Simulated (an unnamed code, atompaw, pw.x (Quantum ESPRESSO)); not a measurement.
**From atom to crystal: PAW (atompaw) potential for Ta**

tantalum (Ta), PAW, made with atompaw 4.2.0.5 (LDA (PW92), scalar-relativistic). Core [Kr] 4d10, reference 4f14 5s2 5p6 5d3.5 6s1.5 6p0. Waves: 5s (bound); 6s (bound); 5p (bound); 6p (bound, empty); 5d (bound); 5d channel at 1.95 Ry; 4f (bound); 4f channel at -1.15 Ry. Local part: ultrasoft scheme with l = 4 at -0.5 Ry, radius 1.75 bohr. Core correction: smooth core density matched at 1.35 bohr. Augmentation charge: sinc compensation charge, radius 2.05 bohr; PAW radius 2.40 bohr; waves and projectors: bloechl.

Atomic tests: cutoffs needed: 60 Ry and 80 Ry (the cutoffs (Ry, on a coarse ladder) from which the occupation-weighted sum of valence levels, in a spherical-Bessel basis at the reference potential, stays within 10 and 1 mRy of its value at 400 Ry); ghost test: no extra level below or beside the all-electron valence levels (s, p, d, f tested) (spherical-Bessel basis up to 400 Ry, 20 bohr box); lowest eigenvalue of the overlap operator: 0.40 (s channel).

Crystal test: fcc Ta in pw.x 7.5, no spin, 14³ k-points, Fermi–Dirac smearing 0.01 Ry, cutoffs 100/900 Ry. The reference is all-electron LAPW (unnamed code) with the same functional, mesh and smearing; V0 and B0 come from Birch–Murnaghan fits to the pressures at five volumes. Errors are pseudo minus all-electron; Δ is the rms difference of the E(V) curves that follow from these fits, minima aligned, over ±6 % about the mean V0. Mesh and smearing are coarse, so the numbers serve the comparison and aren't converged zero-temperature values; the lattice is a test structure that the element need not adopt.

```
V (Å³/atom)  P all-electron (GPa)  P pseudo (GPa)
     16.944                 10.56           10.23
     17.390                  4.48            4.13
     17.836                 -0.93           -1.26
     18.282                 -5.75           -6.06
     18.728                -10.03          -10.33
```

All-electron: a0 = 4.141 Å (V0 = 17.76 Å³/atom), B0 = 207.3 GPa.

Pseudopotential: mean pressure error (GPa): -0.32; a0 (Å): 4.139; a0 error (%): -0.05; B0 error (%): +0.4; Δ (meV/atom): 1.3.

**Question.** At the middle volume, how do free energy and pressure move when the wave cutoff is lowered (ecutrho held at 900 Ry)?

**Answer.**

```
cutoff (Ry)  shift of F (meV/atom)  shift of P (GPa)
         45                 +684.6            -27.57
         60                  +66.2             -3.65
         80                   +3.0             -0.20
```

Input at the middle volume:

```
&control
  calculation='scf', prefix='x', pseudo_dir='./', outdir='./tmp', tstress=.true., disk_io='none'
/
&system
  ibrav=0, nat=1, ntyp=1, ecutwfc=100, ecutrho=900, nbnd=23,
  occupations='smearing', smearing='fd', degauss=0.01
/
&electrons
  conv_thr=1e-09, mixing_beta=0.4, electron_maxstep=70
/
ATOMIC_SPECIES
Ta 1.0 Ta.UPF
CELL_PARAMETERS angstrom
  0.00000000 2.07374725 2.07374725
  2.07374725 0.00000000 2.07374725
  2.07374725 2.07374725 0.00000000
ATOMIC_POSITIONS crystal
Ta 0.0000 0.0000 0.0000
K_POINTS automatic
14 14 14 0 0 0
```

```bash
pw.x < Ta.scf.in > Ta.scf.out
```

Lines of the output:

```
Message from routine setup:
     using ibrav=0 with symmetry is DISCOURAGED, use correct ibrav instead
     lattice parameter (alat)  =       5.5420  a.u.
     unit-cell volume          =     120.3633 (a.u.)^3
     number of electrons       =        27.00
     number of Kohn-Sham states=           23
     kinetic-energy cutoff     =     100.0000  Ry
     charge density cutoff     =     900.0000  Ry
     scf convergence threshold =      1.0E-09
     Exchange-correlation= SLA PW NOGX NOGC
     number of k points=   104  Fermi-Dirac smearing, width (Ry)=  0.0100
     iteration #  1     ecut=   100.00 Ry     beta= 0.40
     total energy              =   -1211.04189438 Ry
     estimated scf accuracy    <       0.06752570 Ry
     iteration #  2     ecut=   100.00 Ry     beta= 0.40
     total energy              =   -1211.05196655 Ry
     estimated scf accuracy    <       0.00710142 Ry
     iteration #  3     ecut=   100.00 Ry     beta= 0.40
     total energy              =   -1211.05424250 Ry
     estimated scf accuracy    <       0.00179103 Ry
     iteration #  4     ecut=   100.00 Ry     beta= 0.40
     total energy              =   -1211.05451080 Ry
     estimated scf accuracy    <       0.00000334 Ry
     iteration #  5     ecut=   100.00 Ry     beta= 0.40
     total energy              =   -1211.05454481 Ry
     estimated scf accuracy    <       0.00002243 Ry
     iteration #  6     ecut=   100.00 Ry     beta= 0.40
     total energy              =   -1211.05454495 Ry
     estimated scf accuracy    <       0.00000229 Ry
     iteration #  7     ecut=   100.00 Ry     beta= 0.40
     total energy              =   -1211.05454505 Ry
     estimated scf accuracy    <       0.00000007 Ry
     iteration #  8     ecut=   100.00 Ry     beta= 0.40
     the Fermi energy is    25.7803 ev
!    total energy              =   -1211.05454505 Ry
     estimated scf accuracy    <          2.4E-10 Ry
     smearing contrib. (-TS)   =      -0.00550234 Ry
     The total energy is F=E-TS. E is the sum of the following terms:
     one-electron contribution =    -446.01185341 Ry
     hartree contribution      =     154.65827198 Ry
     xc contribution           =     -45.34540742 Ry
     ewald contribution        =    -426.45098108 Ry
     one-center paw contrib.   =    -447.89907279 Ry
     convergence has been achieved in   8 iterations
          total   stress  (Ry/bohr**3)                   (kbar)     P=      -12.59
     Message from routine punch:
     Nothing written, as per user request (disk_io='none')
```

The run at the middle volume (104 k-points, 8 iterations) took about 68 s on one core of a shared host (Intel(R) Xeon(R) Platinum 8488C, 96 threads, 744 GiB, load 58).
